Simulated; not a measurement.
Input

```yaml
crystal:
  lattice:
    - [5.359081592, 0.0, 0.0]
    - [-2.679540796, 4.6411007997, 0.0]
    - [0.0, 0.0, 3.2507864958]
  atoms:
    - { symbol: Mg, position: [0.0, 1.0, 0.0] }
    - { symbol: Mg, position: [0.3333333333, 0.6666666667, 0.5] }
    - { symbol: Mg, position: [0.6666666667, 0.3333333333, 0.5] }
hamiltonian:
  xc: rpbe
  pseudopotentials:
    kind: paw
    paw:
      Mg: "pseudopotentials/Mg.paw"
basis:
  ecutwfc: 420
  fft_grid_basis: typed
kpoints:
  mp_grid: { grid: [8, 8, 11], shift: [0, 0, 0] }
magnetization:
  spin_polarized: false
scf:
  occupations: { method: fermi_dirac, width: 0.1 }
  lower_state_search: "off"
output:
  stress: true
  write_density: true
  write_potential: true
  elf: true
  volumetric_format: npy
```

Output

```
Engine: dft, aarch64-unknown-linux-gnu
Pseudopotentials: kind: paw
Pseudopotential: Mg, paw, valence charge 10, recommended cutoff 420 eV (normal) 
Functional definition: RPBE
  parameter kappa = 0.804
  parameter beta = 0.06672455060314922
  exchange = rpbe_x(kappa = kappa, mu = beta*pi^2/3)
  correlation = pbe_c(beta = beta)
Crystal: 3 atoms, lattice volume = 80.854 Å³
Basis set: ecut = 420 eV, 1577 PW (Γ)
Bands: 19, of which v1, the nominal top of the filled ones, is band 15 counted from 1 (14 counted from 0)
Symmetry: 24 space group operations
Space group: P6/mmm (ITA 191), of the structure as read, at distance tolerance 4.3e-5 Å
k-points: 60 of 704
Non-local potential: Mg, projectors of the file, l = 0: 3, l = 1: 2, l = 2: 1
PAW form: soft (Blöchl's): semilocal exchange-correlation on the pseudo side does not see the compensation charge
PAW frozen core: Mg, regenerated for the run's functional, and the local potential with it (the file was generated under x = pbe(κ = 0.804, μ = 0.2195149727645171), c = pbe(β = 0.06672455060314922))
PAW one-centre angular grid: Mg, 110 points (default); XC on 64 Gauss nodes
Initial density: superposition of atomic densities (neutral atoms: chi_scale 0, normalization atom), corrected by the library's trained network
Initial wavefunctions: pseudopotential atomic-orbital guess
Functional: x = rpbe, c = pbe(β = 0.06672455060314922)
SCF iter   1: F=—  HF=-5779.635600 eV  |F-HF|=—  |Δ(HF+E_count)|=         —  Δρ=2.49e-3  dr2=2.36e-3  ethr=1.77e-3  ⟨swp⟩=5.2  Hψ=5044  notcnv=0
SCF iter   2: F=—  HF=-5779.634043 eV  |F-HF|=—  |Δ(HF+E_count)|=   1.56e-3  Δρ=9.41e-4  dr2=6.43e-4  ethr=7.87e-6  ⟨swp⟩=2.0  Hψ=2419  notcnv=0
SCF iter   3: F=—  HF=-5779.634201 eV  |F-HF|=—  |Δ(HF+E_count)|=   1.58e-4  Δρ=2.99e-4  dr2=6.46e-5  ethr=2.14e-6  ⟨swp⟩=2.3  Hψ=1522  notcnv=0
SCF iter   4: F=—  HF=-5779.634239 eV  |F-HF|=—  |Δ(HF+E_count)|=   3.79e-5  Δρ=7.14e-5  dr2=9.52e-6  ethr=2.15e-7  ⟨swp⟩=2.0  Hψ=1322  notcnv=0
iter 5 did not close the SCF: its close was put off for the readings that it lacked (scf_convergence_deferred on its scf_iter line)
SCF iter   5: F=-5779.634238 eV  HF=-5779.634238 eV  |F-HF|=1.56e-8  |Δ(HF+E_count)|=   9.09e-7  Δρ=6.07e-6  dr2=1.57e-8  ethr=3.17e-8  ⟨swp⟩=1.9  Hψ=1311  notcnv=0
SCF iter   6: F=-5779.634238 eV  HF=-5779.634238 eV  |F-HF|=3.30e-10  |Δ(HF+E_count)|=   7.46e-9  Δρ=1.17e-6  dr2=4.98e-10  ethr=5.24e-11  ⟨swp⟩=5.2  Hψ=6633  notcnv=0
SCF 1 converged in 6 iterations: F = -5779.634238 eV  dr2 = 4.98e-10
SCF converged after 6 iterations
Free energy (F): -5779.634238 eV
Harris-Foulkes:  -5779.634238 eV  (|F-HF|=3.30e-10)
Internal energy: -5779.588334 eV  (E = F + TS)
E sigma→0 (E₀):  -5779.611286 eV
Entropy (-TS):   -0.045904 eV (-15.301 meV/atom)
Fermi energy:    4.549782 eV
--- Per-component energies (eV) ---
  E_band       = -1111.756543
  E_kinetic    = 221.155905
  E_local      = -5052.797587  (includes V_loc(G=0)·N_el)
  E_nonlocal   = 287.032396
  E_hartree    = 1812.403630
  E_xc         = -83.600839
  E_vxc        = -107.292319  (∫ρ·V_xc dr)
  E_paw        = -886.274658  (= ΣΔE_a)
  E_vpaw       = -84.660738  (= ΣTr[D̂ρ^β])
  E_aug_tail   = -0.000013  (compensation charges beyond the density's cutoff)
  E_ewald      = -2077.430541
  E_core_change = -0.076626  (= ΣΔE_core)
  E_smearing   = -0.045904  (= −TS)
  E_closure    = -0.000000  (closes the sum)
  Σ components = -5779.634238   (vs F -5779.634238, Δ=0.00e0)
--- Stress (GPa, compression-positive) ---
       -3.058334       0.000000       0.000000
        0.000000      -3.058334       0.000000
        0.000000       0.000000      -2.638864
  P = ⅓ Tr σ = -2.9185 GPa (-29.185 kbar)
--- Band table (eV; the first three rows and the last of 60) ---
  k-point 0: bands = ["-71.9837", "-71.8751", "-71.8729", "-38.5545", "-38.5545", "-38.5423", "-38.4491", "-38.4491", "-38.4421", "-38.4393", "-38.4335", "-38.4335", "-1.7447", "4.8268", "4.8268", "4.8845", "4.8845", "5.5407", "5.5845"]
  k-point 1: bands = ["-71.9836", "-71.8750", "-71.8729", "-38.5545", "-38.5545", "-38.5433", "-38.4490", "-38.4490", "-38.4431", "-38.4403", "-38.4334", "-38.4334", "-1.6267", "4.9354", "4.9354", "4.9942", "4.9942", "5.6462", "5.6981"]
  k-point 2: bands = ["-71.9835", "-71.8749", "-71.8727", "-38.5542", "-38.5542", "-38.5460", "-38.4488", "-38.4488", "-38.4459", "-38.4430", "-38.4332", "-38.4332", "-1.2735", "5.2609", "5.2609", "5.3233", "5.3233", "5.9171", "6.0341"]
  k-point 59: bands = ["-71.9830", "-71.8735", "-71.8732", "-38.5549", "-38.5534", "-38.5534", "-38.4534", "-38.4529", "-38.4493", "-38.4416", "-38.4390", "-38.4312", "3.1197", "3.1815", "3.9479", "4.4180", "4.5595", "5.3030", "8.9226"]
```

Launched by

```sh
dft run input.yaml --threads 2 --pin off --max-ram 5120MiB --backend cpu --events-out ev --progress --plain --runs-dir out
```

On 2 threads of Arm Neoverse V2 (shared host) this took about 2.3 s of wall time and 4.4 s of CPU time.
